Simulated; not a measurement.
Computed with DFT PBE, scalar-relativistic, plane waves, PAW. All cells share a 420 eV cutoff and Γ-centred k meshes spaced at most about 0.3 Å⁻¹ (about 0.25 or finer for metals, 2π included). No spin polarisation in the final relaxations.

These are static total energies at zero pressure. All come from trial cells, and lower structures may exist.

Task: These unrelaxed guesses for Se are each relaxed within their symmetry. Order them by the energy at which they end, lowest first.
A.

```
CELL_PARAMETERS angstrom
0.00000 2.43549 4.15820
2.37557 0.00000 4.15820
2.37557 2.43549 0.00000
ATOMIC_POSITIONS crystal
Se 0.50000 0.50000 0.50000
Se 0.00000 0.50000 0.00000
Se 0.50000 0.00000 0.50000
```

B.

```
CELL_PARAMETERS angstrom
-2.07619 2.51882 3.43776
2.07619 -2.51882 3.43776
2.07619 2.51882 -3.43776
ATOMIC_POSITIONS crystal
Se 0.00000 0.00000 0.00000
Se 0.50000 0.00000 0.50000
Se 0.00000 0.00000 0.50000
Se 0.00000 0.50000 0.00000
```

C.

```
CELL_PARAMETERS angstrom
6.52770 0.00000 0.00000
0.00000 6.52770 0.00000
0.00000 0.00000 2.39360
ATOMIC_POSITIONS crystal
Se 0.17680 0.32320 0.00000
Se 0.32320 0.82320 0.00000
Se 0.82320 0.67680 0.00000
Se 0.67680 0.17680 0.00000
Se 0.00000 0.00000 0.00000
Se 0.50000 0.50000 0.00000
```

Result: C (ends in P4/mmm, 0 meV/atom), A (ends in Fmmm, 27 meV/atom), B (ends in I4_1/amd, 61 meV/atom).

A magnetic state wasn't ruled out in cells without spin, among them P4/mmm, Fmmm, I4_1/amd. Cells relaxed within their symmetry can be saddle points. The part of the Crystallography Open Database at hand lists Se in space groups No. 14, 148, 152, 154, 166 and others; no cell shown has one of them. Some candidate types were left out of the draw beforehand, so a known form may be missing.

Time and hardware: 3 of the runs behind this (PBE cell relaxation; inputs of 3 to 6 atoms) took 1.8 to 4.4 min of wall time each, on one thread of Arm Neoverse V1 or Arm Neoverse V2. Launch command: `dft run input.yaml --threads 1 --pin off --max-ram 2560MiB --backend cpu --events-out ev --progress --plain --runs-dir out`. The hosts were shared, and the program was a development build.
